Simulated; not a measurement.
**LaNi2P2 (ThCr2Si2 type): how the settings move a calculation**

Question: which choices in the input matter for LaNi2P2 (ThCr2Si2 type)?

Program: an electronic-structure code. Level of theory: reference: DFT PBE, scalar-relativistic, plane waves, PAW. These are calculated values, not measurements.

1 further run of the same task is left out (set aside as unsound or not needed).

### Step 1. Starting point

It takes space group I4/mmm (No. 139, tetragonal). Conventional cell: a = 3.894 Å, b = 3.894 Å, c = 10.198 Å, α = 90.00°, β = 90.00°, γ = 90.00°. La (site symmetry 4/mmm) is surrounded by 8 P at 3.04 Å and 8 Ni at 3.21 Å. Around Ni (site symmetry -4m2) lie 4 P at 2.32 Å. Around P (site symmetry 4mm) lie 4 Ni at 2.32 Å and 1 P at 2.57 Å and 4 La at 3.04 Å.

Coordinates:

```
CELL_PARAMETERS angstrom
-1.94709 1.94709 5.09907
1.94709 -1.94709 5.09907
1.94709 1.94709 -5.09907
ATOMIC_POSITIONS crystal
La 0.00000 0.00000 0.00000
Ni 0.75000 0.25000 0.50000
Ni 0.25000 0.75000 0.50000
P 0.37400 0.37400 0.00000
P 0.62600 0.62600 0.00000
```

### Step 2. Baseline

input.yaml reads:

```yaml
crystal:
  lattice:
    - [-1.9470947409, 1.9470947409, 5.099074841]
    - [1.9470947409, -1.9470947409, 5.099074841]
    - [1.9470947409, 1.9470947409, -5.099074841]
  atoms:
    - { symbol: La, position: [0.0, 0.0, 0.0] }
    - { symbol: Ni, position: [0.75, 0.25, 0.5], spin: 0.05 }
    - { symbol: Ni, position: [0.25, 0.75, 0.5], spin: -0.05 }
    - { symbol: P, position: [0.374, 0.374, 0.0] }
    - { symbol: P, position: [0.626, 0.626, 0.0] }
basis:
  ecutwfc: 420
  ecutrho_ratio: 4
kpoints:
  mp_grid: { grid: [8, 8, 8] }
hamiltonian:
  xc: pbe
scf:
  occupations: { method: gaussian, width: 0.05 }
  lower_state_search: "off"
output:
  forces: true
  stress: true
  eigenvalues: true
  populations: true
magnetization:
  spin_polarized: true
relax:
  f_tol: 0.015
  max_steps: 40
  cell: { stress_tol: 0.15, fix: [volume] }
checkpoint:
  read: start.run
  write: ck
  compress: false
  write_wavefunctions: false
  write_every: 100000
```

Started as:

```
dft run input.yaml --threads 8 --pin off --max-ram 12288MiB --backend cpu --events-out ev --progress --plain --runs-dir out
```

The main lines of its log:

```text
[...]
Basis set: ecut = 420 eV, 1549 PW (Γ), FFT grids on a1+a3, a2+a3, a3, exchange–correlation on 54×54×80 points (8 copies of the dense FFT grid, shifted against one another)
[...]
Magnetic group: BNS 139.538 (UNI 1198), of the structure as read, at distance tolerance 4.3e-5 Å
k-points: 59 of 512 (time reversal used)
[...]
SCF iter   1: F=—  HF=-19445.801380 eV  |F-HF|=—  |Δ(HF+E_count)|=         —  Δρ=2.62e-6 (↑2.62e-6 ↓2.57e-6)  dr2=1.66e-8  dr2_m=2.31e-12  M=0.000 μB ∫|m|=0.000 μB  β_m=0.30  ethr=2.08e-6  ⟨swp⟩=3.2  Hψ=28304  notcnv=0
[...]
preconditioner: auto → Resta (q_TF=auto, 2.593 Å⁻¹)  ε∞=12.8  [insulator: Δε(μ)=0.055 eV  Ē_g=7.679 eV  σ=0.050 eV  W_gap=0.55  n_scr=24 (ndim 8)  ℏωp=26.4 eV  f_vac=0.000  D(μ)=1.20/eV (n_scr^D=2)  ε∞_Penn≈12.8]
[...]
SCF iter   2: F=—  HF=-19445.801378 eV  |F-HF|=—  |Δ(HF+E_count)|=   1.64e-6  Δρ=2.73e-6 (↑2.68e-6 ↓2.73e-6)  dr2=1.59e-8  dr2_m=1.60e-12  M=-0.000 μB ∫|m|=0.000 μB  β_m=0.23  ethr=2.91e-11  ⟨swp⟩=10.2  Hψ=21910  notcnv=0
[...]
relax step   1: F+E_penalty+E_count = -19445.80137806 eV  Δ(F+E_penalty+E_count) = +0.000e0 eV  max|allowed force component| = 7.537e-1 eV/Å  Δτ_max = 0.0000 Å  P = +1.092 GPa  Ω = 77.326 Å³  fix = [volume]  reactions: volume +1.092 GPa  (3 SCF iters, dr2 thre
Basis set: ecut = 420 eV, 1517 PW (Γ), FFT grids on a1+a3, a2+a3, a3, exchange–correlation on 54×54×80 points (8 copies of the dense FFT grid, shifted against one another)
[...]
relax step   2: F+E_penalty+E_count = -19445.91144436 eV  Δ(F+E_penalty+E_count) = -1.101e-1 eV  max|allowed force component| = 1.927e-1 eV/Å  Δτ_max = 0.0382 Å  P = +0.754 GPa  Ω = 77.326 Å³  energy of the carried Pulay correction = +7.168e-17 eV  fix = [volu
Basis set: ecut = 420 eV, 1509 PW (Γ), FFT grids on a1+a3, a2+a3, a3, exchange–correlation on 54×54×80 points (8 copies of the dense FFT grid, shifted against one another)
[...]
relax step   3: F+E_penalty+E_count = -19445.92420015 eV  Δ(F+E_penalty+E_count) = -1.276e-2 eV  max|allowed force component| = 1.604e-2 eV/Å  Δτ_max = 0.0146 Å  P = +0.697 GPa  Ω = 77.326 Å³  energy of the carried Pulay correction = +1.423e-15 eV  fix = [volu
Basis set: ecut = 420 eV, 1493 PW (Γ), FFT grids on a1+a3, a2+a3, a3, exchange–correlation on 54×54×80 points (8 copies of the dense FFT grid, shifted against one another)
[...]
relax step   4: F+E_penalty+E_count = -19445.92436882 eV  Δ(F+E_penalty+E_count) = -1.687e-4 eV  max|allowed force component| = 1.341e-3 eV/Å  Δτ_max = 0.0016 Å  P = +0.686 GPa  Ω = 77.326 Å³  energy of the carried Pulay correction = +5.120e-18 eV  fix = [volu
[...]
SCF iter   7: F=—  HF=-19445.924503 eV  |F-HF|=—  |Δ(HF+E_count)|=   6.52e-7  Δρ=1.17e-6 (↑1.17e-6 ↓1.17e-6)  dr2=3.45e-9  dr2_m=6.40e-16  M=-0.000 μB ∫|m|=0.000 μB  β_m=0.75  ethr=4.16e-11  ⟨swp⟩=2.1  Hψ=5999  notcnv=0
[...]
relax step   5: F+E_penalty+E_count = -19445.92450342 eV  Δ(F+E_penalty+E_count) = -1.346e-4 eV  max|allowed force component| = 1.066e-3 eV/Å  Δτ_max = 0.0000 Å  P = +0.699 GPa  Ω = 77.326 Å³  fix = [volume]  reactions: volume +0.699 GPa  stress off target by 
[...]
SCF converged after 8 iterations
Magnetization: -0.0000 μB (28.5000 up, 28.5000 down)
[...]
Free energy (F): -19445.924503 eV
[...]
E sigma→0 (E₀):  -19445.922517 eV
[...]
Fermi energy:    14.835443 eV
[...]
  P = ⅓ Tr σ = 0.6993 GPa (6.993 kbar)
[...]
--- Relaxed structure (4 steps of the walk, 4 accepted, 1 SCFs on fresh bases) ---
[...]
```

It took 27 s on 8 threads of Arm Neoverse V2, shared host; peak memory 0.67 GiB.

### Step 3. Changing settings: hubbard.sites [{species: La, l: f, u_eff: 8.0}], hubbard.double_counting amf, lower_state_search left out

input.yaml reads:

```yaml
crystal:
  lattice:
    - [-2.001981552543, 2.001981552543, 4.823312618075]
    - [2.001981552543, -2.001981552543, 4.823312618075]
    - [2.001981552543, 2.001981552543, -4.823312618075]
  atoms:
    - { symbol: La, position: [-6.748849383419e-37, -1.611072323141e-35, -6.162743949299e-36] }
    - { symbol: Ni, position: [0.75, 0.25, 0.5], spin: 0.8 }
    - { symbol: Ni, position: [0.25, 0.75, 0.5], spin: -0.8 }
    - { symbol: P, position: [0.3686623043835, 0.3686623043835, 3.961530971007e-18] }
    - { symbol: P, position: [0.6313376956165, 0.6313376956165, 5.731762365065e-18] }
basis:
  ecutwfc: 420
  ecutrho_ratio: 4
kpoints:
  mp_grid: { grid: [8, 8, 8] }
hamiltonian:
  xc: pbe
  hubbard: { sites: [{ species: La, l: f, u_eff: 8.0 }], double_counting: amf }
scf:
  occupations: { method: gaussian, width: 0.05 }
output:
  forces: true
  stress: true
  write_density: true
  write_potential: true
  elf: true
  volumetric_format: npy
magnetization:
  spin_polarized: true
```

Started as:

```
dft run input.yaml --threads 8 --pin off --max-ram 12288MiB --backend cpu --events-out ev --progress --plain --runs-dir out
```

Standard output, shortened:

```text
Warning: RAYON_NUM_THREADS=8 ignored (pool sized by the plan → 8); use --threads N
La: projections on atomic orbitals take those of the free atom [Kr 4d10] 4f0 5s2 5p6 5d1 6s2, of charge +0.00 (hamiltonian.pseudopotentials.projection_atoms); the dataset's partial waves leave at most 1.9e-5 of an orbital's norm unspanned inside its sphere
Ni: projections on atomic orbitals take those of the free atom [Ne] 3s2 3p6 3d8 4s2, of charge +0.00 (hamiltonian.pseudopotentials.projection_atoms); the dataset's partial waves leave at most 1.6e-6 of an orbital's norm unspanned inside its sphere
P: projections on atomic orbitals take those of the free atom [Ne] 3s2 3p3, of charge +0.00 (hamiltonian.pseudopotentials.projection_atoms); the dataset's partial waves leave at most 1.0e-7 of an orbital's norm unspanned inside its sphere
[...]
Pseudopotentials: kind: paw
Pseudopotential: La, paw, valence charge 11, recommended cutoff 420 eV (normal), La.paw
Pseudopotential: Ni, paw, valence charge 18, recommended cutoff 420 eV (normal), Ni.paw
Pseudopotential: P, paw, valence charge 5, recommended cutoff 420 eV (normal), P.paw
Functional definition: PBE
[...]
Crystal: 5 atoms, lattice volume = 77.326 Å³
Basis set: ecut = 420 eV, 1493 PW (Γ), exchange–correlation on 80×80×80 points (8 copies of the dense FFT grid, shifted against one another)
Bands: 36, of which v1, the nominal top of the filled ones, is band 29 counted from 1 (28 counted from 0)
Symmetry: 8 space group operations
Space group: I-4m2 (ITA 119), of the structure as read, at distance tolerance 4.3e-5 Å
[...]
SCF iter  18: F=-19445.925975 eV  HF=-19445.925975 eV  |F-HF|=7.57e-10  |Δ(HF+E_count)|=  1.38e-10  Δρ=5.90e-7 (↑5.90e-7 ↓5.52e-7)  dr2=7.37e-10  dr2_m=1.66e-11  M=0.000 μB ∫|m|=0.000 μB  ethr=1.00e-12  ⟨swp⟩=5.4  Hψ=21754  notcnv=0
[...]
WARN: the starting moments were not kept: the SCF closed with an absolute magnetisation of 5.0e-6 μB, where they sum to 1.6 μB in size (2 sites). That is at most 0.1 of that sum. Measured as dr2_m measures the in/out step, that magnetisation stands 2.2e-11 eV from none, at or under the [...]
SCF converged after 18 iterations
Magnetization: 0.0000 μB (28.5000 up, 28.5000 down)
Absolute magnetization: 0.0000 μB (∫|ρ↑−ρ↓|, with the PAW one-centre terms)
Spin contamination: 0.0000 ħ² per cell (⟨S²⟩ above its minimum at these occupations)
Per-site moments (μB) at R_I (Å): [(-5.1248712161769024e-8, 1.2794857631847962), (1.7321747290569933e-6, 0.9512796572416242), (2.0608636479313834e-6, 0.9512796572416242), (2.0244295712002913e-7, 0.9512796572416242), (2.024429572561629e-7, 0.9512796572416243)]
Free energy (F): -19445.925975 eV
[...]
E sigma→0 (E₀):  -19445.924004 eV
Entropy (-TS):   -0.003943 eV (-0.789 meV/atom)
Fermi energy:    14.833394 eV
[...]
DFT+U double counting: amf (around mean field; hamiltonian.hubbard.double_counting)
--- Forces (eV/Å), atoms counted from 1 ---
  atom   1  La     0.00000000     0.00000000    -0.00000000
  atom   2  Ni    -0.00000000     0.00000000     0.00000000
  atom   3  Ni     0.00000000     0.00000000    -0.00000000
  atom   4  P      0.00000000     0.00000000     0.00119349
  atom   5  P     -0.00000000     0.00000000    -0.00119349
[...]
--- Stress (GPa, compression-positive) ---
        0.694158       0.000000      -0.000000
        0.000000       0.694158       0.000000
       -0.000000       0.000000       0.695629
  P = ⅓ Tr σ = 0.6946 GPa (6.946 kbar)
--- Band table (eV; the first three rows and the last of 118) ---
[...]
Occupation matrices written to <dir>
```

It took 13 s on 8 threads of Arm Neoverse V2, shared host; peak memory 0.79 GiB.

Changing the Hubbard U and search for lower states hardly moves the energy: -0.3 meV/atom.

### Step 4. Variant: pseudopotentials.kind nc, pseudopotentials.accuracy standard, mixing.algorithm broyden, mixing.beta 0.05, lower_state_search left out

input.yaml reads:

```yaml
crystal:
  lattice:
    - [-2.001981552543, 2.001981552543, 4.823312618075]
    - [2.001981552543, -2.001981552543, 4.823312618075]
    - [2.001981552543, 2.001981552543, -4.823312618075]
  atoms:
    - { symbol: La, position: [-6.748849383419e-37, -1.611072323141e-35, -6.162743949299e-36] }
    - { symbol: Ni, position: [0.75, 0.25, 0.5], spin: 0.8 }
    - { symbol: Ni, position: [0.25, 0.75, 0.5], spin: -0.8 }
    - { symbol: P, position: [0.3686623043835, 0.3686623043835, 3.961530971007e-18] }
    - { symbol: P, position: [0.6313376956165, 0.6313376956165, 5.731762365065e-18] }
basis:
  ecutwfc: 420
  ecutrho_ratio: 4
kpoints:
  mp_grid: { grid: [8, 8, 8] }
hamiltonian:
  xc: pbe
  pseudopotentials: { kind: nc, accuracy: standard }
scf:
  occupations: { method: gaussian, width: 0.05 }
  mixing: { algorithm: broyden, beta: 0.05 }
output:
  forces: true
  stress: true
magnetization:
  spin_polarized: true
```

Started as:

```
dft run input.yaml --threads 8 --pin off --max-ram 12288MiB --backend cpu --events-out ev --progress --plain --runs-dir out
```

Standard output, shortened:

```text
Warning: basis.ecutwfc = 420 eV is below the records' recommended 1496.626244 eV, and the density's cutoff is lower with it unless basis.ecutrho_ratio is high enough to keep the records' density cutoff: compare with a run at a higher cutoff
Warning: basis.ecutrho_ratio = 4 (ecutrho = 1680 eV) is below the records' recommended 5986.504974 eV
Warning: RAYON_NUM_THREADS=8 ignored (pool sized by the plan → 8); use --threads N
[...]
Pseudopotentials: kind: nc
Pseudopotential: La, nc, valence charge 11, recommended cutoff 1496.626244 eV (normal), La.nc.paw (PseudoDojo's, or run here from an input of PseudoDojo's; its table is named by hamiltonian.pseudopotentials.accuracy)
Pseudopotential: Ni, nc, valence charge 18, recommended cutoff 1333.357926 eV (normal), Ni.nc.paw (PseudoDojo's, or run here from an input of PseudoDojo's; its table is named by hamiltonian.pseudopotentials.accuracy)
Pseudopotential: P, nc, valence charge 5, recommended cutoff 598.650497 eV (normal), P.nc.paw (PseudoDojo's, or run here from an input of PseudoDojo's; its table is named by hamiltonian.pseudopotentials.accuracy)
[... 1 set-up line as earlier in the session ...]
[...]
Crystal: 5 atoms, lattice volume = 77.326 Å³
[...]
WARN: the starting moments were not kept: the SCF closed with an absolute magnetisation of 5.6e-6 μB, where they sum to 1.6 μB in size (2 sites). That is at most 0.1 of that sum. Measured as dr2_m measures the in/out step, that magnetisation stands 8.6e-12 eV from none, at or under the [...]
this state was not tested for a lower state beside it, because the mixer in use, unlike msr1, does not test its closes by its own steps (another_mixer; see scf.mixing.algorithm and scf.lower_state_search)
SCF converged after 28 iterations
Magnetization: -0.0000 μB (28.5000 up, 28.5000 down)
Absolute magnetization: 0.0000 μB (∫|ρ↑−ρ↓|)
Spin contamination: 0.0000 ħ² per cell (⟨S²⟩ above its minimum at these occupations)
Per-site moments (μB) at R_I (Å): [(-2.179916948184791e-9, 1.2794857631847962), (1.967430787017055e-6, 0.9512796572416242), (-2.0059567280668157e-6, 0.9512796572416242), (-4.1678223796226746e-9, 0.9512796572416242), (-4.167822394580552e-9, 0.9512796572416243)]
Free energy (F): -10143.956713 eV
[...]
E sigma→0 (E₀):  -10143.955439 eV
Entropy (-TS):   -0.002549 eV (-0.510 meV/atom)
Fermi energy:    15.756164 eV
[...]
--- Forces (eV/Å), atoms counted from 1 ---
  atom   1  La     0.00000000     0.00000000     0.00000000
  atom   2  Ni    -0.00000000     0.00000000     0.00000000
  atom   3  Ni     0.00000000     0.00000000     0.00000000
  atom   4  P      0.00000000     0.00000000    -1.64038884
  atom   5  P     -0.00000000     0.00000000     1.64038884
[...]
--- Stress (GPa, compression-positive) ---
       -0.312094       0.000000       0.000000
        0.000000      -0.312094       0.000000
        0.000000       0.000000      -2.135066
  P = ⅓ Tr σ = -0.9198 GPa (-9.198 kbar)
```

Wall time 12 s (8 threads of Arm Neoverse V2, shared host); peak memory 0.52 GiB.

Total energies don't compare across a change of potentials; the pressure goes from 0.7 to -0.9 GPa and the largest force goes from 0.00 to 1.64 eV/Å. The search for lower states changed too. The cutoff is far under what these potentials recommend, so these values carry a basis error that can be large.

### Step 5. Changing settings: occupations.method methfessel_paxton, occupations.width 0.1, n_extra_bands 1, lower_state_search left out

input.yaml reads:

```yaml
crystal:
  lattice:
    - [-2.001981552543, 2.001981552543, 4.823312618075]
    - [2.001981552543, -2.001981552543, 4.823312618075]
    - [2.001981552543, 2.001981552543, -4.823312618075]
  atoms:
    - { symbol: La, position: [-6.748849383419e-37, -1.611072323141e-35, -6.162743949299e-36] }
    - { symbol: Ni, position: [0.75, 0.25, 0.5], spin: 0.8 }
    - { symbol: Ni, position: [0.25, 0.75, 0.5], spin: -0.8 }
    - { symbol: P, position: [0.3686623043835, 0.3686623043835, 3.961530971007e-18] }
    - { symbol: P, position: [0.6313376956165, 0.6313376956165, 5.731762365065e-18] }
basis:
  ecutwfc: 420
  ecutrho_ratio: 4
kpoints:
  mp_grid: { grid: [8, 8, 8] }
hamiltonian:
  xc: pbe
scf:
  occupations: { method: methfessel_paxton, width: 0.1 }
  n_extra_bands: 1
output:
  forces: true
  stress: true
magnetization:
  spin_polarized: true
```

Started as:

```
dft run input.yaml --threads 8 --pin off --max-ram 12288MiB --backend cpu --events-out ev --progress --plain --runs-dir out
```

Standard output, shortened:

```text
Warning: RAYON_NUM_THREADS=8 ignored (pool sized by the plan → 8); use --threads N
scf.n_extra_bands = 1 over 29 filled bands (N_el = 57.0): the run solves 30 bands
[...]
[... 5 set-up lines as earlier in the session ...]
[...]
Crystal: 5 atoms, lattice volume = 77.326 Å³
Basis set: ecut = 420 eV, 1493 PW (Γ), exchange–correlation on 80×80×80 points (8 copies of the dense FFT grid, shifted against one another)
Bands: 30, of which v1, the nominal top of the filled ones, is band 29 counted from 1 (28 counted from 0)
[... 2 set-up lines as earlier in the session ...]
Magnetic group: BNS 139.538 (UNI 1198), of the structure as read, at distance tolerance 4.3e-5 Å
k-points: 59 of 512 (time reversal used)
[...]
WARN: the starting moments were not kept: the SCF closed with an absolute magnetisation of 3.0e-6 μB, where they sum to 1.6 μB in size (2 sites). That is at most 0.1 of that sum. Measured as dr2_m measures the in/out step, that magnetisation stands 7.5e-12 eV from none, at or under the [...]
Magnetization: 0.0000 μB (28.5000 up, 28.5000 down)
Absolute magnetization: 0.0000 μB (∫|ρ↑−ρ↓|, with the PAW one-centre terms)
Spin contamination: 0.0000 ħ² per cell (⟨S²⟩ above its minimum at these occupations)
Per-site moments (μB) at R_I (Å): [(-1.098381959474627e-7, 1.2794857631847962), (6.734558414178768e-7, 0.9512796572416242), (1.3710403205643037e-6, 0.9512796572416242), (4.612049832450953e-8, 0.9512796572416242), (4.612049832351382e-8, 0.9512796572416243)]
Free energy (F): -19445.923647 eV
[...]
E sigma→0 (E₀):  -19445.923019 eV
Entropy (-TS):   -0.002514 eV (-0.503 meV/atom)
Fermi energy:    14.833243 eV
[...]
--- Forces (eV/Å), atoms counted from 1 ---
  atom   1  La     0.00000000     0.00000000    -0.00000000
  atom   2  Ni    -0.00000000     0.00000000     0.00000000
  atom   3  Ni     0.00000000     0.00000000    -0.00000000
  atom   4  P      0.00000000     0.00000000     0.00562061
  atom   5  P     -0.00000000     0.00000000    -0.00562061
[...]
--- Stress (GPa, compression-positive) ---
        0.706280       0.000000      -0.000000
        0.000000       0.706280       0.000000
       -0.000000       0.000000       0.650471
  P = ⅓ Tr σ = 0.6877 GPa (6.877 kbar)
--- Band table (eV; the first three rows and the last of 118) ---
[...]
```

It took 8.2 s on 8 threads of Arm Neoverse V2, shared host; peak memory 0.64 GiB.

Changing the smearing, band count and search for lower states hardly moves the energy: -0.1 meV/atom.

### Step 6. Side by side

| run | ending | energy change | pressure (GPa) | gap (eV) | force (eV/Å) | cycles | time |
| --- | --- | --- | --- | --- | --- | --- | --- |
| reference | converged | 0 | 0.7 | 0.00 | 0.00 | - | 27 s |
| 1: hubbard.sites [{species: La, l: f, u_eff: 8.0}], hubbard.double_counting amf, lower_state_search left out | converged | -0.3 meV/atom (U changed: no physical gain or loss) | 0.7 | 0.00 | 0.00 | 18 | 13 s |
| 2: pseudopotentials.kind nc, pseudopotentials.accuracy standard, mixing.algorithm broyden, mixing.beta 0.05, lower_state_search left out | converged | not comparable | -0.9 | 0.00 | 1.64 | 28 | 12 s |
| 3: occupations.method methfessel_paxton, occupations.width 0.1, n_extra_bands 1, lower_state_search left out | converged | -0.1 meV/atom (σ→0) | 0.7 | 0.00 | 0.01 | 16 | 8.2 s |

Times don't compare one to one where runs were asked for different outputs or read a saved state (see the inputs); cycles may leave out searches for a lower state.

**Reading.** «occupations.method methfessel_paxton, occupations.width 0.1, n_extra_bands 1, lower_state_search left out» moves the energy by -0.1 meV/atom. Run 2 ran under the cutoff that the potentials recommend, as the log warns, so basis error is mixed into its values, and swamps them where the cutoff is far short. A changed U is a change of model: its shifts are not errors of convergence.
